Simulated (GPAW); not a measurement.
# CoP (P4/mmm) in GPAW: convergence with density grid spacing (A)

Aim: find how far density grid spacing (A) must go before the results for CoP settle, at r2SCAN. This setting moves, with any that are tied to it; all else stays.

All numbers are computed with GPAW 26.7.0; they aren't measurements. Logs are shortened: lines on timing, memory, paths and dates and some standing lists are left out, and cuts for length are marked. The log counts tension as positive stress, the text compression.

## (1) The crystal as given

The structure is tetragonal, space group P4/mmm (No. 123). Conventional cell: a = 2.739 Å, b = 2.739 Å, c = 2.960 Å, α = 90.00°, β = 90.00°, γ = 90.00°. Around Co (site symmetry 4/mmm) lie 8 P at 2.44 Å and 4 Co at 2.74 Å. P (site symmetry 4/mmm) has 8 Co at 2.44 Å and 4 P at 2.74 Å as nearest neighbours.

The cell was built by a generator and needn't be a form met in nature.

## (2) With density grid spacing (A) 0.24

Input file run.py:

```python
from ase import Atoms
from ase.dft.bandgap import bandgap
from ase.io import write
from ase.units import GPa
from gpaw import GPAW, PW

atoms = Atoms(['Co', 'P'],
              cell=[[2.73911, 0.0, 0.0],
                    [0.0, 2.73911, 0.0],
                    [0.0, 0.0, 2.96042]],
              scaled_positions=[[0.0, 0.0, 0.0],
                                [0.5, 0.5, 0.5]],
              pbc=True)
atoms.set_initial_magnetic_moments([2.0, 0.0])

calc = GPAW(mode=PW(600),
            h=0.24,
            xc='MGGA_X_R2SCAN+MGGA_C_R2SCAN',
            kpts={'size': (7, 7, 7), 'gamma': True},
            occupations={'name': 'fermi-dirac', 'width': 0.05},
            nbands=17,
            convergence={'density': 1e-05, 'energy': 1e-05},
            maxiter=100,
            txt='gpaw.txt')
atoms.calc = calc
energy = atoms.get_potential_energy()
forces = atoms.get_forces()
stress = atoms.get_stress()
calc.write('gs.gpw')
write('result.traj', atoms)
print(f'Energy: {energy:.6f} eV')
print('Forces (eV/A):')
print(forces.round(4))
print('Stress (GPa):', (stress / GPa).round(3))
print('Moments:', calc.get_magnetic_moments().round(3))
print('Fermi level:', round(calc.get_fermi_level(), 4), 'eV')
print(f'Gap: {bandgap(calc)[0]:.4f} eV, direct: {bandgap(calc, direct=True)[0]:.4f} eV')
```

Potentials or basis: GPAW PAW data sets (gpaw-data 1.2.1), pw.

Run with:

```console
OMP_NUM_THREADS=1 python run.py
```

gpaw.txt:

```text
__  _  _
 | _ |_)|_||  |
 |__||  | ||/\| - 26.7.0

Input parameters:
  mode=PW(ecut=600.0),
  convergence={'density': 1e-05, 'energy': 1e-05},
  h=0.24,
  kpts=MonkhorstPack(size=(7, 7, 7), gamma=True),
  maxiter=100,
  nbands=17,
  occupations=Occupations(name='fermi-dirac', width=0.05),
  xc=XC(name='MGGA_X_R2SCAN+MGGA_C_R2SCAN')

Diagonalizing LCAO Hamiltonian
Converting LCAO to pw mode
   .------.
  /|      |
 * |      |
 | |  P   |
 | .------.
 |/      /
 Co-----*

Atoms  # Å, Bohr magnetons
|   | symbol |        x |        y |        z |    initial magnetic moments |
|---|--------|----------|----------|----------|-----------------------------|
| 0 |     Co | 0.000000 | 0.000000 | 0.000000 | ( 0.0000,  0.0000,  2.0000) |
| 1 |      P | 1.369555 | 1.369555 | 1.480210 | ( 0.0000,  0.0000,  0.0000) |

Unit cell  # Å
| periodic |        x |        y |        z |  lengths |    angles |
|----------|----------|----------|----------|----------|-----------|
|      yes | 2.739110 | 0.000000 | 0.000000 | 2.739110 | 90.000000 |
|      yes | 0.000000 | 2.739110 | 0.000000 | 2.739110 | 90.000000 |
|      yes | 0.000000 | 0.000000 | 2.960420 | 2.960420 | 90.000000 |

Number of symmetries: 16
Symmetry operations  # r_c * U_cc + t_c -> r_c
|    | kind |            matrix            |
|----|------|------------------------------|
|  0 |  E   |  1, 0, 0,  0, 1, 0,  0, 0, 1 |
|  1 |  σ   |  1, 0, 0,  0, 1, 0,  0, 0,-1 |
|  2 |  σ   |  1, 0, 0,  0,-1, 0,  0, 0, 1 |
|  3 |  C2  |  1, 0, 0,  0,-1, 0,  0, 0,-1 |
|  4 |  σ   |  0, 1, 0,  1, 0, 0,  0, 0, 1 |
|  5 |  C2  |  0, 1, 0,  1, 0, 0,  0, 0,-1 |
|  6 |  C4  |  0, 1, 0, -1, 0, 0,  0, 0, 1 |
|  7 |  S4  |  0, 1, 0, -1, 0, 0,  0, 0,-1 |
|  8 |  C4  |  0,-1, 0,  1, 0, 0,  0, 0, 1 |
|  9 |  S4  |  0,-1, 0,  1, 0, 0,  0, 0,-1 |
| 10 |  σ   |  0,-1, 0, -1, 0, 0,  0, 0, 1 |
| 11 |  C2  |  0,-1, 0, -1, 0, 0,  0, 0,-1 |
| 12 |  σ   | -1, 0, 0,  0, 1, 0,  0, 0, 1 |
| 13 |  C2  | -1, 0, 0,  0, 1, 0,  0, 0,-1 |
| 14 |  C2  | -1, 0, 0,  0,-1, 0,  0, 0, 1 |
| 15 |  i   | -1, 0, 0,  0,-1, 0,  0, 0,-1 |

BZ-sampling:
  Number of BZ points: 343
  Number of IBZ points: 40

  Monkhorst-Pack size: [7, 7, 7]
  Monkhorst-Pack shift: [0, 0, 0]

K-points  # in reciprocal-cell coordinates
|     |                                coordinates |     weight |
|-----|--------------------------------------------|------------|
|   0 | (  0.00000000,   0.00000000,   0.00000000) | 0.00291545 |
|   1 | (  0.00000000,   0.00000000,   0.14285714) | 0.00583090 |
|   2 | (  0.00000000,   0.00000000,   0.28571429) | 0.00583090 |
|   3 | (  0.00000000,   0.00000000,   0.42857143) | 0.00583090 |
|   4 | (  0.14285714,   0.00000000,   0.00000000) | 0.01166181 |
|   5 | (  0.14285714,   0.00000000,   0.14285714) | 0.02332362 |
|   6 | (  0.14285714,   0.00000000,   0.28571429) | 0.02332362 |
|   7 | (  0.14285714,   0.00000000,   0.42857143) | 0.02332362 |
|   8 | (  0.14285714,   0.14285714,   0.00000000) | 0.01166181 |
|   9 | (  0.14285714,   0.14285714,   0.14285714) | 0.02332362 |
| ... |                                            |            |
|  39 | (  0.42857143,   0.42857143,   0.42857143) | 0.02332362 |

Plane wave coefficients: 760
Cutoff: 600.0 eV

Spin-components: 2 (collinear spins)
Bands:           17
Projectors:      11
Spin-degeneracy: 1
Datatype:        complex128

Parallelization:
  kpt:    1
  domain: 1
  band:   1

Density:
  Valence electrons: 14.0
  Components: 2
  Grid points: [12 12 14]
  Charge: 0.0  # |e|

Potential:
  Grid points: [12 12 14]

species:
  Co:
    name:    Cobalt
    Z:       27.0
    valence: 9
    core:    18
    charge:  0.0  # [|e|]
    compensation charges:
      type: gauss
      rc: 0.32  # [Å]
      lmax: 2
    cutoffs:
      filter: 1.87  # [Å]
      core: 2.55  # [Å]
    projectors
    | kind |    occ | energy [eV] | rcut [Å] |
    |------|--------|-------------|----------|
    |   4s |  2.000 |      -5.469 |    1.005 |
    |   4p |  0.000 |      -1.277 |    1.058 |
    |   3d |  7.000 |      -8.205 |    1.005 |
    |    s |        |      21.742 |    1.005 |
    |    p |        |      25.934 |    1.058 |
    |    d |        |      19.007 |    1.005 |

    Using partial waves for Co as LCAO basis

  P:
    name:    Phosphorus
    Z:       15.0
    valence: 5
    core:    10
    charge:  0.0  # [|e|]
    compensation charges:
      type: gauss
      rc: 0.30  # [Å]
      lmax: 2
    cutoffs:
      filter: 1.69  # [Å]
      core: 1.81  # [Å]
    projectors
    | kind |    occ | energy [eV] | rcut [Å] |
    |------|--------|-------------|----------|
    |   3s |  2.000 |     -13.968 |    0.953 |
    |   3p |  3.000 |      -5.506 |    0.953 |
    |    s |        |      13.244 |    0.953 |
    |    p |        |      21.705 |    0.953 |
    |    d |        |       0.000 |    0.953 |

    Using partial waves for P as LCAO basis

Reference energy: -47205.623564  # eV

eigensolver:
  PPCG
  Converge bands: occupied
  niter=2

density mixing:
  MSR1-Mixer
  Pratt-step length: 0.05
  Maximum mixing coefficient: 0.75
  Old densities: 10
  SVD Regularization: 0.005
  Good broyden scale: 1.0
  Trust region scale: 1.0
  Backstep threshold: 4.0
  History deletion threshold: 6.0
  Fourier metric: weight=20.0, sigma=0.015

occupation numbers:
  Fermi-Dirac:
    width: 0.0500  # eV

poisson solver:
  ecut: 4800.0  # eV

xc functional:
  name: MGGA_X_R2SCAN+MGGA_C_R2SCAN with 2 nearest neighbor stencil

convergence criteria:
- Maximum integral of absolute [dens]ity change: 1e-05 electrons / valence electron
- Maximum [total energy] change in last 3 cyles: 1e-05 eV / valence electron
- Maximum integral of absolute [eigenst]ate change: 4e-08 eV^2 / valence electron
maximum number of iterations: 100

SCF iterations
|iter     | |      energy | eigst |  dens |  magmom |
|---------|-|-------------|-------|-------|---------|
|iter:   1| |  -22.295844 | +0.58 |       |  +2.0026|
|iter:   2| |  -22.124705 | -1.18 | -0.88 |  +1.9605|
|iter:   3| |  -22.146356 | -2.07 | -0.97 |  +1.6983|
|iter:   4| |  -22.187029 | -2.82 | -1.27 |  +1.5916|
|iter:   5| |  -22.245419 | -2.68 | -1.35 |  +1.3106|
|iter:   6| |  -22.261902 | -3.24 | -1.82 |  +1.1675|
|iter:   7| |  -22.265403 | -3.68 | -2.17 |  +1.0951|
|iter:   8| |  -22.266125 | -4.31 | -2.45 |  +1.1014|
|iter:   9| |  -22.266365 | -4.70 | -2.77 |  +1.0999|
|iter:  10| |  -22.266504 | -4.91 | -3.00 |  +1.0788|
|iter:  11| |  -22.266691 | -4.82 | -3.21 |  +1.0536|
|iter:  12| |  -22.266901 | -4.81 | -3.34 |  +1.0271|
|iter:  13| |  -22.267048 | -4.98 | -3.44 |  +1.0112|
|iter:  14| |  -22.267114 | -5.29 | -3.75 |  +0.9980|
|iter:  15| |  -22.267089c| -5.97 | -3.90 |  +1.0060|
|iter:  16| |  -22.267112c| -6.35 | -4.01 |  +1.0007|
|iter:  17| |  -22.267115c| -6.77 | -4.38 |  +1.0000|
|iter:  18| |  -22.267115c| -7.86c| -4.72 |  +0.9998|
|iter:  19| |  -22.267113c| -8.30c| -5.01c|  +1.0004|

Converged in 19 steps
Energy contributions relative to reference atoms: (reference = -47205.623564)

Energy contributions:
  Kinetic:          20.626275
  Coulomb:         -15.435741
  Zero:             -0.143538
  External:          0.000000
  Xc:              -27.308166
  Entropy:          -0.011887
  Spinorbit:         0.000000
  ----------------------------
  Free energy:     -22.273057
  Extrapolated:    -22.267113

dipole moment: (-7.317957, -7.317957, -7.909221)  # |e|*Ang

Total magnetic moment: (0.000000, 0.000000, 1.000369)

Local magnetic moments
|        x |        y |        z |
|----------|----------|----------|
| 0.000000 | 0.000000 | 1.023225 |  # Co   0
| 0.000000 | 0.000000 | 0.054945 |  # P    1

Fermi level: 12.533
Eigenvalues  # (at kpt = [0.000, 0.000, 0.000])
| band index |      eig [eV] | occ [0-1] |      eig [eV] | occ [0-1] |
|------------|---------------|-----------|---------------|-----------|
|          0 |        -4.239 |     1.000 |        -4.281 |     1.000 |
|          1 |         7.826 |     1.000 |         9.026 |     1.000 |
|          2 |         7.994 |     1.000 |         9.397 |     1.000 |
|          3 |        10.370 |     1.000 |        11.395 |     1.000 |
|          4 |        10.370 |     1.000 |        11.471 |     1.000 |
|          5 |        10.616 |     1.000 |        11.496 |     1.000 |
|          6 |        11.419 |     1.000 |        11.496 |     1.000 |
|          7 |        13.755 |     0.000 |        13.866 |     0.000 |
|          8 |        13.755 |     0.000 |        13.866 |     0.000 |
|          9 |        18.792 |     0.000 |        19.373 |     0.000 |
|         10 |        19.635 |     0.000 |        20.243 |     0.000 |
|         11 |        21.677 |     0.000 |        22.003 |     0.000 |
|         12 |        30.720 |     0.000 |        30.900 |     0.000 |
|         13 |        30.720 |     0.000 |        30.900 |     0.000 |
|         14 |        32.090 |     0.000 |        32.301 |     0.000 |
|        ... |               |           |               |           |
|         16 |        34.937 |     0.000 |        35.283 |     0.000 |

No gap
No difference between direct/indirect transitions

Forces  # eV/Ang
|        x |        y |       z |
|----------|----------|---------|
|  0.00000 |  0.00000 | 0.00000 |  # Co   0
| -0.00000 | -0.00000 | 0.00000 |  # P    1

Stress tensor  # eV/Ang^3
|         x |         y |         z |
|-----------|-----------|-----------|
| -0.004121 |  0.000000 |  0.000000 |
|  0.000000 | -0.004121 |  0.000000 |
|  0.000000 |  0.000000 | -0.018683 |

# Writing to gs.gpw (mode='')
```

Wall time 30 s (1 thread of Intel Xeon 6975P-C (Granite Rapids), shared host); peak memory 0.24 GiB.

Results:

```
Free energy            : -22.2731 eV
Pressure               : 1.4 GPa
Band gap on the k mesh : none (metal or under the smearing width)
Net moment             : 1.00 μB per cell
Site moments           : Co +1.02; P +0.05 μB
```

## (3) With density grid spacing (A) 0.2

run.py, as its differences from that of step 2:

```diff
@@ -16,3 +16,3 @@
 calc = GPAW(mode=PW(600),
-            h=0.24,
+            h=0.2,
             xc='MGGA_X_R2SCAN+MGGA_C_R2SCAN',
```

Potentials or basis: GPAW PAW data sets (gpaw-data 1.2.1), pw.

Run with:

```console
OMP_NUM_THREADS=1 python run.py
```

Run time: 37 s. Hardware: 1 thread of Intel Xeon 6975P-C (Granite Rapids), shared host; peak memory 0.24 GiB.

What came out:

* Free energy: -22.2745 eV
* Pressure: 1.6 GPa
* Band gap on the k mesh: none (metal or under the smearing width)
* Net moment: 1.00 μB per cell
* Site moments: Co +1.03; P +0.06 μB

## (4) With density grid spacing (A) 0.17

run.py, as its differences from that of step 3:

```diff
@@ -16,3 +16,3 @@
 calc = GPAW(mode=PW(600),
-            h=0.2,
+            h=0.17,
             xc='MGGA_X_R2SCAN+MGGA_C_R2SCAN',
```

Run with:

```console
OMP_NUM_THREADS=1 python run.py
```

It took 72 s on 1 thread of Intel Xeon 6975P-C (Granite Rapids), shared host; peak memory 0.26 GiB.

Results:

- Free energy: -22.2736 eV
- Pressure: 1.6 GPa
- Band gap on the k mesh: none (metal or under the smearing width)
- Net moment: 1.01 μB per cell
- Site moments: Co +1.03; P +0.06 μB

## (5) With density grid spacing (A) 0.15

run.py, as its differences from that of step 4:

```diff
@@ -16,3 +16,3 @@
 calc = GPAW(mode=PW(600),
-            h=0.17,
+            h=0.15,
             xc='MGGA_X_R2SCAN+MGGA_C_R2SCAN',
```

Run with:

```console
OMP_NUM_THREADS=1 python run.py
```

Wall time 57 s (1 thread of Intel Xeon 6975P-C (Granite Rapids), shared host); peak memory 0.26 GiB.

The run converged. Its results:

```
Free energy            : -22.2737 eV
Pressure               : 1.6 GPa
Band gap on the k mesh : none (metal or under the smearing width)
Net moment             : 1.01 μB per cell
Site moments           : Co +1.03; P +0.06 μB
```

## (6) With density grid spacing (A) 0.13

run.py, as its differences from that of step 5:

```diff
@@ -16,3 +16,3 @@
 calc = GPAW(mode=PW(600),
-            h=0.15,
+            h=0.13,
             xc='MGGA_X_R2SCAN+MGGA_C_R2SCAN',
```

Potentials or basis: GPAW PAW data sets (gpaw-data 1.2.1), pw.

Run with:

```console
OMP_NUM_THREADS=1 python run.py
```

Wall time 1.9 min (1 thread of Intel Xeon 6975P-C (Granite Rapids), shared host); peak memory 0.28 GiB.

The run converged. Its results:

```yaml
Free_energy: -22.2738 eV
Pressure: 1.6 GPa
Band_gap_on_the_k_mesh: none (metal or under the smearing width)
Net_moment: 1.01 μB per cell
Site_moments: Co +1.03; P +0.06 μB
```

## (7) With density grid spacing (A) 0.11

run.py, as its differences from that of step 6:

```diff
@@ -16,3 +16,3 @@
 calc = GPAW(mode=PW(600),
-            h=0.13,
+            h=0.11,
             xc='MGGA_X_R2SCAN+MGGA_C_R2SCAN',
```

Run with:

```console
OMP_NUM_THREADS=1 python run.py
```

Wall time 2.4 min (1 thread of Intel Xeon 6975P-C (Granite Rapids), shared host); peak memory 0.29 GiB.

Results (log left out):

```
Free energy            : -22.2738 eV
Pressure               : 1.6 GPa
Band gap on the k mesh : none (metal or under the smearing width)
Net moment             : 1.01 μB per cell
Site moments           : Co +1.03; P +0.06 μB
```

## (8) With density grid spacing (A) 0.09

run.py, as its differences from that of step 7:

```diff
@@ -16,3 +16,3 @@
 calc = GPAW(mode=PW(600),
-            h=0.11,
+            h=0.09,
             xc='MGGA_X_R2SCAN+MGGA_C_R2SCAN',
```

Run with:

```console
OMP_NUM_THREADS=1 python run.py
```

It took 3.7 min on 1 thread of Intel Xeon 6975P-C (Granite Rapids), shared host; peak memory 0.35 GiB.

Results (log left out):

| Quantity | Value |
| --- | --- |
| Free energy | -22.2739 eV |
| Pressure | 1.6 GPa |
| Band gap on the k mesh | none (metal or under the smearing width) |
| Net moment | 1.01 μB per cell |
| Site moments | Co +1.03; P +0.06 μB |

## (9) Summary

```tsv
density grid spacing (A)	energy less the tightest run, at zero smearing (meV/atom)	pressure (GPa)	largest site moment (μB)	SCF cycles	CPU time (s)	peak memory (GiB)
0.24	0.39	1.44	1.02	19	30	0.24
0.2	-0.31	1.56	1.03	20	37	0.24
0.17	0.12	1.57	1.03	20	72	0.26
0.15	0.07	1.57	1.03	21	57	0.26
0.13	0.03	1.58	1.03	20	120	0.28
0.11	0.02	1.58	1.03	20	140	0.29
0.09	0.00	1.59	1.03	20	220	0.35
```

Against the tightest run, the energy stays within 1 meV/atom from 0.24 on; the pressure stays within 0.1 GPa from 0.2 on; the largest site moment stays within 0.02 μB from 0.24 on. The tightest run that finished is the yardstick and may itself not be fully converged.

Caveats: the PAW data sets were made with another functional, which shifts forces and pressure a little; a cell with one magnetic atom can't hold antiferromagnetic order, which such compounds often take.
